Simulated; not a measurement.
**ThS (wurtzite): a single-point run**

Aim: a sound single-point run of ThS (wurtzite). The structure is shown as the input types it.

Method: DFT LDA, scalar-relativistic, plane waves, PAW.

**1. The structure to begin with**

It takes space group P6_3mc (No. 186, hexagonal). The conventional cell has a = 3.717 Å, b = 3.717 Å, c = 8.969 Å, α = 90.00°, β = 90.00°, γ = 120.00°. Th (site symmetry 3m) has 4 S at 2.69 to 2.80 Å as nearest neighbours. S (site symmetry 3m) is surrounded by 4 Th at 2.69 to 2.80 Å.

As a file:

```
Th S
1.0
     3.71654    0.00000    0.00000
    -1.85827    3.21862    0.00000
     0.00000    0.00000    8.96864
Th S
2 2
Direct
  0.66667 0.33333 0.96261
  0.33333 0.66667 0.46261
  0.66667 0.33333 0.66259
  0.33333 0.66667 0.16259
```

**2. Running it**

The input, input.yaml:

```yaml
crystal:
  lattice:
    - [3.716542804256, -2.886754659323e-11, 0.0]
    - [-1.858271402103, 3.218620482752, 0.0]
    - [0.0, 0.0, 8.9686394417]
  atoms:
    - { symbol: Th, position: [0.6666666666667, 0.3333333333333, -0.0373897119] }
    - { symbol: Th, position: [0.3333333333333, 0.6666666666667, 0.4626102881] }
    - { symbol: S, position: [0.6666666666667, 0.3333333333333, 0.6625897119] }
    - { symbol: S, position: [0.3333333333333, 0.6666666666667, 0.1625897119] }
basis:
  ecutwfc: 420
  ecutrho_ratio: 4
kpoints:
  mp_grid: { grid: [10, 10, 4] }
hamiltonian:
  xc: lda
scf:
  occupations: { method: gaussian, width: 0.05 }
  convergence: { dr2_threshold: 1.0e-20 }
  max_iter: 75
output:
  forces: true
  stress: true
```

Launch:

```sh
$ dft run input.yaml --threads 4 --pin off --max-ram 4096MiB --backend cpu --events-out ev --progress --plain --runs-dir out
```

**Question.** How will this run end, and is anything wrong with its input?

This run ends as converged. That alone doesn't make the input a sound one.

In the input, scf.convergence.dr2_threshold is 1.0e-20. The risk: threshold needlessly tight. Once met, so tight a threshold does no harm; it costs cycles.

The test: delete scf.convergence.dr2_threshold (the default then holds).

Timing: of two timed runs behind this (inputs of 4 atoms), the shorter took 6.8 s of wall time and the longer 31 s, on 4 threads of Arm Neoverse N1. Of these: LDA single point, 31 s. The hosts were shared, so the times are rough. The program was a development build.
